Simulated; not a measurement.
**How long does this run take?**

```yaml
crystal:
  lattice:
    - [2.6158166959, -8.1201965178, 0.0]
    - [2.6158166959, 8.1201965178, 0.0]
    - [-1.2802427434, 0.0, 5.3780600284]
  atoms:
    - { symbol: Ca, position: [0.9175139417, 0.7739456584, 0.1384741713] }
    - { symbol: Ca, position: [0.7739456584, 0.9175139417, 0.6384741713] }
    - { symbol: Zn, position: [0.7475174854, 0.247338918, -0.0028888347] }
    - { symbol: Zn, position: [0.247338918, 0.7475174854, 0.4971111653] }
    - { symbol: Si, position: [0.6456534156, 0.3703728075, 0.5176724761] }
    - { symbol: Si, position: [0.3703728075, 0.6456534156, 0.0176724761] }
    - { symbol: H, position: [0.0607972959, 0.2273120651, 0.2156683127] }
    - { symbol: H, position: [0.2273120651, 0.0607972959, 0.7156683127] }
    - { symbol: H, position: [0.3045734674, 0.3297045614, 0.3913474767] }
    - { symbol: H, position: [0.3297045614, 0.3045734674, 0.8913474767] }
    - { symbol: O, position: [0.7859135302, 0.4689840482, 0.8181494416] }
    - { symbol: O, position: [0.4689840482, 0.7859135302, 0.3181494416] }
    - { symbol: O, position: [0.6430056485, 0.553671894, 0.4418527135] }
    - { symbol: O, position: [0.553671894, 0.6430056485, 0.9418527135] }
    - { symbol: O, position: [0.0949958817, 0.179468664, 0.3533661932] }
    - { symbol: O, position: [0.179468664, 0.0949958817, 0.8533661932] }
    - { symbol: O, position: [0.8403874197, 0.4248452759, 0.3463635752] }
    - { symbol: O, position: [0.4248452759, 0.8403874197, 0.8463635752] }
    - { symbol: O, position: [0.0353067947, 0.3212912267, 0.9516944744] }
    - { symbol: O, position: [0.3212912267, 0.0353067947, 0.4516944744] }
kpoints:
  mp_grid: { grid: [5, 5, 4] }
scf:
  occupations: { method: fermi_dirac, width: 0.02 }
hamiltonian:
  xc: pbe
  pseudopotentials: { kind: paw }
output:
  forces: true
  stress: true
  populations: true
  efg:
    quadrupole_moments_barn: { Ca: -0.0408, Zn: 0.122, H: 0.00285783, O: -0.02558 }
    contact_densities: true
relax:
  f_tol: 0.02
  max_steps: 60
```

```sh
dft run input.yaml --threads 4 --pin off --max-ram 8192MiB --backend cpu --events-out ev --progress --plain --runs-dir out
```

It runs on 4 threads of Intel Xeon Platinum 8259CL CPU @ 2.50GHz (Skylake/Cascade Lake) (x86_64; 32 cores open to the job, memory cap 8.0 GiB, no GPU), a shared host with a load of 0.4 a core.

Problem. How much time and memory should be set aside?

Solution. About 62 s of wall time (3.9 min of CPU time) and 1.2 GiB. The run holds 116 valence electrons in 78 bands, about 4481 plane waves a k-point and 33 irreducible k-points, and took 32 SCF iterations, over 5 ionic steps. Times on a shared host vary by tens of per cent.
